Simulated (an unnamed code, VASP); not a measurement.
# Cross-check of InGaAs2 between VASP and the unnamed code

One calculation is typed for both programs; each brings its own data sets. How far apart do they land? The cell is generated by rule, not measured, and may not be a known phase. The cell is taken from a series of runs on this material, whose earlier steps may have relaxed, scaled, displaced or heated it; both programs get it as it stands.

Calculated with the unnamed code; plane waves, with VASP 6.6.1 beside it; LDA.

The structure was built from a prototype and need not be the compound's stable phase.

## 1. The starting structure

Symmetry: P-4m2, No. 115, tetragonal system. Conventional cell: a = 4.108 Å, b = 4.108 Å, c = 5.834 Å, α = 90.00°, β = 90.00°, γ = 90.00°. Nearest to In lie 4 As at 2.59 Å. As has 2 Ga at 2.45 Å and 2 In at 2.59 Å nearest. Nearest to Ga lie 4 As at 2.45 Å. It derives from InAs. Farther neighbours are not listed.

As a file:

```xyz
4
Lattice="4.1081 0.0000 0.0000 0.0000 4.1085 0.0000 0.0000 0.0000 5.8338" Properties=species:S:1:pos:R:3 pbc="T T T"
In    0.0000    0.0000    0.7768
As    2.0541    0.0000    2.3518
As    0.0000    2.0543    5.0356
Ga    2.0541    2.0543    3.6937
```

## 2. VASP: single point, LDA, pair 1

A single point takes one fixed geometry, so differences don't come from the geometry; what else differs is listed under the comparison.

Lines of VASP's logs that name or quote its potential files are left out.

The input, INCAR:

```
SYSTEM = InGaAs2
PREC = Accurate
ENCUT = 500
EDIFF = 1E-06
NELM = 120
ISMEAR = -1
SIGMA = 0.02
LREAL = .FALSE.
ALGO = Normal
GGA = PW92
NBANDS = 24
LORBIT = 11
LWAVE = .FALSE.
LCHARG = .FALSE.
ISIF = 2
LASPH = .TRUE.
GGA_COMPAT = .FALSE.
KPAR = 4
```

The input, POSCAR:

```
InGaAs2
1.0
    4.1081355692      0.0000000000      0.0000000000
    0.0000000000      4.1085203223      0.0000000000
    0.0000000000      0.0000000000      5.8337611054
In As Ga
1 2 1
Direct
    0.0000000000      0.0000000000      0.1331577732
    0.5000000000      0.0000000000      0.4031281516
    0.0000000000      0.5000000000      0.8631873947
    0.5000000000      0.5000000000      0.6331577732
```

The input, KPOINTS:

```
Automatic mesh
0
Gamma
6 6 4
0 0 0
```

The projector-augmented-wave data sets are In_d, As and Ga_d (LDA family, release 64).

Started as:

```console
$ mpirun -np 4 vasp_std
```

Numbers of over 12 decimals in the logs are rounded to 6 here.

The program printed:

```text
[banner, memory and clock lines left out]
running    4 mpi-ranks, on    1 nodes
 distrk:  each k-point on    1 cores,    4 groups
 distr:  one band on    1 cores,    1 groups

 POSCAR found type information on POSCAR InAsGa
 POSCAR found :  3 types and       4 ions
|                                                                             |
|               ----> ADVICE to this user running VASP <----                  |
|                                                                             |
|     You enforced a specific xc type in the INCAR file but a different       |
|     [... a line on the potential file left out ...]
|     I HOPE YOU KNOW WHAT YOU ARE DOING!                                     |
|                                                                             |

 LDA part: xc-table for (Slater(with rela. corr.)+PW92), standard interpolation
 POSCAR, INCAR and KPOINTS ok, starting setup
 FFT: planning ... GRIDC
 FFT: planning ... GRID_SOFT
 FFT: planning ... GRID
 WAVECAR not read
 entering main loop
       N       E                     dE             d eps       ncg     rms          rms(c)
DAV:   1     0.266707766360E+03    0.26671E+03   -0.16297E+04  2304   0.191E+03
DAV:   2     0.962542997171E+01   -0.25708E+03   -0.24975E+03  2472   0.436E+02
DAV:   3    -0.182238658083E+02   -0.27849E+02   -0.27681E+02  2896   0.136E+02
DAV:   4    -0.190918227714E+02   -0.86796E+00   -0.86740E+00  2616   0.265E+01
DAV:   5    -0.191216590063E+02   -0.29836E-01   -0.29832E-01  3192   0.460E+00    0.596E+00
DAV:   6    -0.186453795891E+02    0.47628E+00   -0.79686E-01  3232   0.127E+01    0.329E+00
DAV:   7    -0.185684778362E+02    0.76902E-01   -0.35590E-01  3584   0.399E+00    0.767E-01
DAV:   8    -0.185620982863E+02    0.63795E-02   -0.40767E-02  2864   0.247E+00    0.440E-01
DAV:   9    -0.185614991655E+02    0.59912E-03   -0.33414E-03  3224   0.823E-01    0.188E-01
DAV:  10    -0.185615630849E+02   -0.63919E-04   -0.38388E-04  3504   0.163E-01    0.837E-02
DAV:  11    -0.185615612551E+02    0.18297E-05   -0.13515E-04  3376   0.192E-01    0.520E-02
DAV:  12    -0.185615574030E+02    0.38521E-05   -0.15799E-05  2960   0.442E-02    0.103E-02
DAV:  13    -0.185615576119E+02   -0.20894E-06   -0.22582E-06  2248   0.871E-03
   1 F= -.18561558E+02 E0= -.18561348E+02  d E =-.419928E-03
```

From OUTCAR (step 2):

```text
ion  position               nearest neighbor table
   1  0.000  0.000  0.133-   2 2.59   2 2.59   3 2.59   3 2.59
   2  0.500  0.000  0.403-   4 2.45   4 2.45   1 2.59   1 2.59
   3  0.000  0.500  0.863-   4 2.45   4 2.45   1 2.59   1 2.59
   4  0.500  0.500  0.633-   3 2.45   3 2.45   2 2.45   2 2.45

  LATTYP: Found a simple orthorhombic cell.
 ALAT       =     4.1081355692
 B/A-ratio  =     1.0000936564
 C/A-ratio  =     1.4200507766

 Subroutine GETGRP returns: Found  4 space group operations
 (whereof  4 operations were pure point group operations)

The static configuration has the point symmetry C_2v.

 Found     48 irreducible k-points:

   k-points           NKPTS =     48   k-points in BZ     NKDIM =     48   number of bands    NBANDS=     24

   dimension x,y,z NGX =    30 NGY =   30 NGZ =   48
   dimension x,y,z NGXF=    60 NGYF=   60 NGZF=   96

   ENCUT  =  500.0 eV  36.75 Ry    6.06 a.u.   7.49  7.49 10.64*2*pi/ulx,y,z

   NELECT =      36.0000    total number of electrons

 k-points in reciprocal lattice and weights: Automatic mesh
   0.00000000  0.00000000  0.00000000       0.007
   0.16666667  0.00000000  0.00000000       0.014
   0.33333333  0.00000000  0.00000000       0.014
   0.50000000  0.00000000  0.00000000       0.007
   0.00000000  0.16666667  0.00000000       0.014
   0.16666667  0.16666667  0.00000000       0.028
   0.33333333  0.16666667  0.00000000       0.028
   0.50000000  0.16666667  0.00000000       0.014
   0.00000000  0.33333333  0.00000000       0.014
[...]
0.33333333  0.50000000  0.50000000       0.014
   0.50000000  0.50000000  0.50000000       0.007

 average (electrostatic) potential at core
       1 -96.1639       2 -53.2390       3 -53.2391       4 -67.1009

 E-fermi :   4.3532

 k-point     1 :       0.0000    0.0000    0.0000
  band No.  band energies     occupation
    ...
     15       1.6852      2.00000
     16       4.1654      1.99983
     17       4.2427      1.99205
     18       4.3523      1.02259
     19       4.3525      1.01562
     20       5.7646      0.00000
     21       6.0877      0.00000
     22       8.0963      0.00000
     23       8.0976      0.00000
     24       8.1140      0.00000

 k-point     2 :       0.1667    0.0000    0.0000
  band No.  band energies     occupation
    ...
     14       0.9270      2.00000
     15       1.8649      2.00000
     16       2.2866      2.00000
     17       3.6604      2.00000
     18       4.2414      1.99253
     19       5.5962      0.00000
     20       6.2003      0.00000
     21       7.3230      0.00000
     22       8.1045      0.00000
     23       8.2951      0.00000
    ...

 k-point     3 :       0.3333    0.0000    0.0000
  band No.  band energies     occupation
    ...
     14       0.2563      2.00000
     15       0.5975      2.00000
     16       2.3515      2.00000
     17       2.3539      2.00000
     18       3.8660      2.00000
     19       6.0758      0.00000
     20       7.0071      0.00000
     21       8.5672      0.00000
     22       8.8749      0.00000
     23       9.4361      0.00000
    ...

  Total        0.1164968      0.1086339      0.1241811      0.0000000      0.0000000      0.0000000
  in kB        1.8955961      1.7676540      2.0206327      0.0000000      0.0000000      0.0000000
  external PRESSURE =       1.8946276 kB  Pullay stress =       0.0000000 kB

  energy-cutoff  :      500.00
  volume of cell :       98.46
      direct lattice vectors                 reciprocal lattice vectors
     4.108135569  0.000000000  0.000000000     0.243419425  0.000000000  0.000000000
     0.000000000  4.108520322  0.000000000     0.000000000  0.243396630  0.000000000
     0.000000000  0.000000000  5.833761105     0.000000000  0.000000000  0.171416001

 POSITION                                       TOTAL-FORCE (eV/Angst)
 -----------------------------------------------------------------------------------
      0.00000      0.00000      0.77681         0.000000      0.000000     -0.001313
      2.05407      0.00000      2.35175         0.000000      0.000000     -0.002426
      0.00000      2.05426      5.03563         0.000000      0.000000      0.004666
      2.05407      2.05426      3.69369         0.000000      0.000000     -0.000927
 -----------------------------------------------------------------------------------
    total drift:                                0.000000      0.000000     -0.001425

  FREE ENERGIE OF THE ION-ELECTRON SYSTEM (eV)
  ---------------------------------------------------
  free  energy   TOTEN  =       -18.5615576119 eV

  energy  without entropy=      -18.5611376837  energy(sigma->0) =      -18.56134765

 total charge
# of ion       s       p       d       tot
------------------------------------------
    1        0.867   0.792   9.888  11.546
    2        1.224   1.588   0.027   2.839
    3        1.224   1.588   0.027   2.839
    4        0.896   0.783   9.995  11.674
--------------------------------------------------
tot          4.211   4.751  19.937  28.899

[... 3 further parts left out ...]
```

The k-mesh is coarse for a metal.

The run ends at a pressure of 0.19 GPa, with forces up to 0.0047 eV/Å.

## 3. The unnamed code: single point, LDA, pair 1

The unnamed code runs on its default PAW (the set named soft_2) files.

The same cell, functional (in two slightly different forms), mesh and smearing now go to the unnamed code, which takes its cutoff from its data sets.

The input, input.yaml:

```yaml
crystal:
  lattice:
    - [4.1081355692, 0.0, 0.0]
    - [0.0, 4.1085203223, 0.0]
    - [0.0, 0.0, 5.8337611054]
  atoms:
    - { symbol: In, position: [0.0, 0.0, 0.1331577732] }
    - { symbol: As, position: [0.5, 0.0, 0.4031434299] }
    - { symbol: Ga, position: [0.5, 0.5, 0.6331651871] }
    - { symbol: As, position: [0.0, 0.5, 0.863202673] }
kpoints:
  mp_grid: { grid: [6, 6, 4] }
  band_path:
    path:
      - [[0.0, 0.0, 0.0], [0.5, 0.0, 0.0], [0.5, 0.5, 0.0], [0.0, 0.5, 0.0], [0.0, 0.0, 0.0], [0.0, 0.0, 0.5], [0.5, 0.0, 0.5], [0.5, 0.5, 0.5], [0.0, 0.5, 0.5], [0.0, 0.0, 0.5]]
      - [[0.5, 0.0, 0.0], [0.5, 0.0, 0.5]]
      - [[0.0, 0.5, 0.0], [0.0, 0.5, 0.5]]
      - [[0.5, 0.5, 0.0], [0.5, 0.5, 0.5]]
    npoints: 10
hamiltonian:
  xc: lda
scf:
  occupations: { method: fermi_dirac, width: 0.02 }
  n_extra_bands: 5
output:
  eigenvalues: true
  forces: true
  stress: true
  write_density: true
  write_potential: true
  elf: true
  volumetric_format: npy
```

Started as:

```console
$ dft run input.yaml --threads 3 --pin off --max-ram 92160MiB --backend cuda --devices 1 --max-vram 13GiB --events-out ev --progress --plain --runs-dir out
```

The program printed:

```text
scf.n_extra_bands = 5 over 28 filled bands (N_el = 56.0): the run solves 33 bands
GPUs: using 1 of 1 available (devices: 1).
Engine: dft, x86_64-unknown-linux-gnu
Pseudopotentials: kind: paw
Pseudopotential: In, paw, valence charge 13, recommended cutoff 420 eV (normal), In.paw
Pseudopotential: As, paw, valence charge 15, recommended cutoff 420 eV (normal), As.paw
Pseudopotential: Ga, paw, valence charge 13, recommended cutoff 420 eV (normal), Ga.paw
Functional definition: SPW92
  exchange = slater_x
  correlation = pw_c
device memory: the entry about to start is reckoned to put 2.5 GiB on a device that reports 38.5 GiB free (of which the cap on the GPU budget leaves the run 13.0 GiB)
GPU FFT provider: cuFFT
GPU libraries: cuBLAS 13.8.2, cuFFT 12.4.0, cuSOLVER 12.3.4
Crystal: 4 atoms, lattice volume = 98.464 Å³
Basis set: ecut = 420 eV, 1923 PW (Γ)
Bands: 33, of which v1, the nominal top of the filled ones, is band 28 counted from 1 (27 counted from 0)
Symmetry: 4 space group operations
Space group: Pmm2 (ITA 25), of the structure as read, at distance tolerance 4.6e-5 Å
k-points: 48 of 144 (time reversal used)
Non-local potential: In, projectors of the file, l = 0: 2, l = 1: 2, l = 2: 2, l = 3: 2
Non-local potential: As, projectors of the file, l = 0: 2, l = 1: 2, l = 2: 3, l = 3: 1
Non-local potential: Ga, projectors of the file, l = 0: 2, l = 1: 2, l = 2: 3, l = 3: 1
PAW form: soft (Blöchl's): semilocal exchange-correlation on the pseudo side does not see the compensation charge
PAW frozen core: In, regenerated for the run's functional, and the local potential with it (the file was generated under x = pbe(κ = 0.804, μ = 0.219515), c = pbe(β = 0.066725))
PAW frozen core: As, regenerated for the run's functional, and the local potential with it (the file was generated under x = pbe(κ = 0.804, μ = 0.219515), c = pbe(β = 0.066725))
PAW frozen core: Ga, regenerated for the run's functional, and the local potential with it (the file was generated under x = pbe(κ = 0.804, μ = 0.219515), c = pbe(β = 0.066725))
PAW one-centre angular grid: In, 590 points (default); XC on 64 Gauss nodes
PAW one-centre angular grid: As, 590 points (default); XC on 64 Gauss nodes
PAW one-centre angular grid: Ga, 590 points (default); XC on 64 Gauss nodes
Initial density: superposition of atomic densities (neutral atoms: chi_scale 0, normalization atom), corrected by the library's trained network
Initial wavefunctions: pseudopotential atomic-orbital guess
GPU buffer pool allocated for 36000 grid points (all kernels)
GPU transforms: local potential and band sums: pruned to the plane-wave sphere, on 27×27×40
Functional: x = slater, c = lda
SCF iter   1: F=—  HF=-18712.455079 eV  |F-HF|=—  |Δ(HF+E_count)|=         —  Δρ=6.27e-3  dr2=2.72e-2  ethr=1.77e-3  ⟨swp⟩=7.1  Hψ=6621  notcnv=0
preconditioner: auto → Resta (q_TF=auto, 2.483 Å⁻¹)  ε∞=3.6  [insulator: Δε(μ)=0.486 eV  Ē_g=13.940 eV  σ=0.020 eV  W_gap=0.50  n_scr=28 (ndim 8)  ℏωp=22.5 eV  f_vac=0.088  D(μ)=0.36/eV (n_scr^D=0)  ε∞_Penn≈3.6]
SCF iter   2: F=—  HF=-18712.446158 eV  |F-HF|=—  |Δ(HF+E_count)|=   8.92e-3  Δρ=3.03e-3  dr2=6.00e-3  ethr=4.86e-5  ⟨swp⟩=2.0  Hψ=2757  notcnv=0
SCF iter   3: F=—  HF=-18712.444950 eV  |F-HF|=—  |Δ(HF+E_count)|=   1.21e-3  Δρ=6.27e-4  dr2=3.56e-4  ethr=1.07e-5  ⟨swp⟩=2.2  Hψ=2521  notcnv=0
SCF iter   4: F=—  HF=-18712.444980 eV  |F-HF|=—  |Δ(HF+E_count)|=   2.96e-5  Δρ=2.66e-4  dr2=6.17e-5  ethr=6.36e-7  ⟨swp⟩=2.2  Hψ=2896  notcnv=0
SCF iter   5: F=—  HF=-18712.445053 eV  |F-HF|=—  |Δ(HF+E_count)|=   7.30e-5  Δρ=9.70e-5  dr2=1.04e-5  ethr=1.10e-7  ⟨swp⟩=2.0  Hψ=2411  notcnv=0
SCF iter   6: F=—  HF=-18712.445056 eV  |F-HF|=—  |Δ(HF+E_count)|=   2.56e-6  Δρ=2.60e-5  dr2=9.06e-7  ethr=1.86e-8  ⟨swp⟩=2.1  Hψ=2431  notcnv=0
SCF iter   7: F=-18712.445056 eV  HF=-18712.445056 eV  |F-HF|=1.90e-8  |Δ(HF+E_count)|=   1.23e-7  Δρ=8.62e-6  dr2=7.37e-8  ethr=1.79e-10  ⟨swp⟩=6.4  Hψ=11185  notcnv=0
SCF 1 converged in 7 iterations: F = -18712.445056 eV  dr2 = 7.37e-8
  greatest PAW one-centre occupation: 0.999 electrons in one spin orbital (limit 2), on the As atom at site 1 (counted from 0), in its partial waves of l = 2
device memory: the entry about to start is reckoned to put 1.5 GiB on a device that reports 40.2 GiB free (of which the cap on the GPU budget leaves the run 13.0 GiB)
NSCF: frozen V_eff on 124 k-points
SCF converged after 7 iterations
Free energy (F): -18712.445056 eV
Harris-Foulkes:  -18712.445056 eV  (|F-HF|=1.90e-8)
Internal energy: -18712.444641 eV  (E = F + TS)
E sigma→0 (E₀):  -18712.444849 eV
Entropy (-TS):   -0.000414 eV (-0.104 meV/atom)
Fermi energy:    8.008035 eV
--- Per-component energies (eV) ---
  E_band       = -633.565292
  E_kinetic    = 569.411962
  E_local      = -7200.931360  (includes V_loc(G=0)·N_el)
  E_nonlocal   = -533.569755
  E_hartree    = 3558.072989
  E_xc         = -440.835937
  E_vxc        = -319.640918  (∫ρ·V_xc dr)
  E_paw        = -9436.554012  (= ΣΔE_a)
  E_vpaw       = -264.989054  (= ΣTr[D̂ρ^β])
  E_aug_tail   = -0.000096  (compensation charges beyond the density's cutoff)
  E_ewald      = -5234.201910
  E_core_change = 6.163476  (= ΣΔE_core)
  E_smearing   = -0.000414  (= −TS)
  E_closure    = -0.000000  (closes the sum)
  Σ components = -18712.445056   (vs F -18712.445056, Δ=0.00e0)
--- Forces (eV/Å), atoms counted from 1 ---
  atom   1  In    -0.00000000     0.00000000    -0.00010175
  atom   2  As    -0.00000000     0.00000000     0.00024658
  atom   3  Ga     0.00000000     0.00000000    -0.00043407
  atom   4  As     0.00000000     0.00000000     0.00028895
  max |Σ_I F_I| component: 2.86e-7 eV/Å
--- Stress (GPa, compression-positive) ---
       -0.008141       0.000000      -0.000000
        0.000000      -0.016885       0.000000
       -0.000000       0.000000       0.004035
  P = ⅓ Tr σ = -0.0070 GPa (-0.070 kbar)
--- Band table (eV; the first three rows and the last of 48) ---
  k-point 0: bands = [... 24 lower, 5.3451, 7.8204, 7.8551, 8.0071, 8.0077, 9.4259, 9.7417, 11.7627, ... 1 higher]
  k-point 1: bands = [... 24 lower, 5.5775, 5.8547, 7.4180, 7.4188, 9.4309, 9.5552, 10.4159, 11.1624, ... 1 higher]
  k-point 2: bands = [... 24 lower, 6.0131, 6.0138, 6.7066, 6.7076, 9.8060, 9.8735, 10.7574, 11.3151, ... 1 higher]
  k-point 47: bands = [... 24 lower, 4.5657, 4.6931, 4.7647, 4.7647, 12.3068, 12.3813, 12.3896, 12.3898, ... 1 higher]
```

Elapsed: 7.4 s, on 1 × NVIDIA H100 80GB HBM3 (shared by up to 6 runs) with 3 threads of AMD EPYC 7R13 (Zen 3), shared host; peak memory 0.98 GiB.

## 4. Comparison

Known differences besides the potentials themselves: the data sets hold 56 valence electrons in the unnamed code (on its default PAW (the set named soft_2) files) and 36 in VASP; the cutoff is 420 eV in the unnamed code and 500 eV in VASP; VASP's log shows a relativistic correction to its local exchange, the unnamed code's none. Total energies have different zeros and are not compared.

Both answers:

```
      quantity  unnamed  VASP  difference
pressure (GPa)   -0.01  0.19       -0.20
```

The largest component of a force difference here is 4 meV/Å.

## 5. VASP: single point, LDA, pair 2

With cell and atoms fixed, the geometry can't cause a difference; cores, projectors, grids and the points listed under the comparison can. This pair takes another cell of the material, with 8 atoms against 4 for the pair before.

Edit INCAR of step 2 so:

```diff
@@ -10,3 +10,3 @@
 GGA = PW92
-NBANDS = 24
+NBANDS = 44
 LORBIT = 11
```

The input, POSCAR:

```
InGaAs2
1.0
    4.1082578285      0.0000000000      0.0000000000
    0.0000000000      4.1079980128      0.0000000000
    0.0000000000      0.0000000000     11.6755472530
In As Ga
2 4 2
Direct
    0.0000000000      0.0000000000      0.0657742334
    0.5000000000      0.5000000000      0.3337288769
    0.5000000000      0.0000000000      0.1997515552
    0.0000000000      0.5000000000      0.4687799462
    0.5000000000      0.0000000000      0.6997515552
    0.0000000000      0.5000000000      0.9307231642
    0.0000000000      0.0000000000      0.5836892430
    0.5000000000      0.5000000000      0.8158138672
```

The input, KPOINTS:

```
Automatic mesh
0
Gamma
6 6 2
0 0 0
```

Started as:

```console
$ mpirun -np 4 vasp_std
```

The program printed:

```text
[banner, memory and clock lines left out]
running    4 mpi-ranks, on    1 nodes
[...]
[... a notice as in an earlier step ...]

 LDA part: xc-table for (Slater(with rela. corr.)+PW92), standard interpolation
 POSCAR, INCAR and KPOINTS ok, starting setup
[...]
entering main loop
       N       E                     dE             d eps       ncg     rms          rms(c)
DAV:   1     0.671946551490E+03    0.67195E+03   -0.31325E+04  2836   0.206E+03
DAV:   2     0.752428355583E+02   -0.59670E+03   -0.58222E+03  2924   0.539E+02
DAV:   3    -0.312183769554E+02   -0.10646E+03   -0.10294E+03  3264   0.202E+02
DAV:   4    -0.380034961871E+02   -0.67851E+01   -0.67379E+01  3544   0.493E+01
[...]
DAV:  11    -0.371222281735E+02    0.79246E-04   -0.11243E-03  3704   0.273E-01    0.501E-02
DAV:  12    -0.371222345203E+02   -0.63468E-05   -0.11504E-04  4148   0.672E-02    0.541E-02
DAV:  13    -0.371222340082E+02    0.51208E-06   -0.64250E-06  3596   0.472E-02
   1 F= -.37122234E+02 E0= -.37121791E+02  d E =-.886178E-03
```

Parts of OUTCAR (step 5):

```text
  Total        0.2257016      0.2367923      0.2333245      0.0000000      0.0000000      0.0000000
  in kB        1.8351856      1.9253646      1.8971682      0.0000000      0.0000000      0.0000000
  external PRESSURE =       1.8859061 kB  Pullay stress =       0.0000000 kB

 POSITION                                       TOTAL-FORCE (eV/Angst)
 -----------------------------------------------------------------------------------
      0.00000      0.00000      0.76795         0.000000      0.000000     -0.000096
      2.05413      2.05400      3.89647         0.000000      0.000000      0.001149
      2.05413      0.00000      2.33221         0.000000      0.000000     -0.000552
      0.00000      2.05400      5.47326         0.000000      0.000000     -0.004120
      2.05413      0.00000      8.16998         0.000000      0.000000     -0.000270
      0.00000      2.05400     10.86670         0.000000      0.000000      0.003156
      0.00000      0.00000      6.81489         0.000000      0.000000      0.002411
      2.05413      2.05400      9.52507         0.000000      0.000000     -0.001678
 -----------------------------------------------------------------------------------
    total drift:                                0.000000      0.000000     -0.000855

  FREE ENERGIE OF THE ION-ELECTRON SYSTEM (eV)
  ---------------------------------------------------
  free  energy   TOTEN  =       -37.1222340082 eV

  energy  without entropy=      -37.1213478306  energy(sigma->0) =      -37.12179092

[... 3 further parts left out ...]
[key lines of the parts left out:]
E-fermi :   4.3543
```

The run ends at a pressure of 0.19 GPa, with forces up to 0.0041 eV/Å.

(Part 1 of 2 ends here.)

[Lines on the potential files, build, host, timing and source positions are cut from VASP's logs without a mark.]

[Logs are printed without paths, hosts, clocks, repeated set-up lines and the standing remarks that a program may print on its own settings, such as how far it seeks lower states.]

[Hosts, paths, dates, database ids (printed as entryN), source tags and the programs' standing remarks are cut or masked in the printed files.]

[VASP runs that did not converge can be left out without a line of their own.]
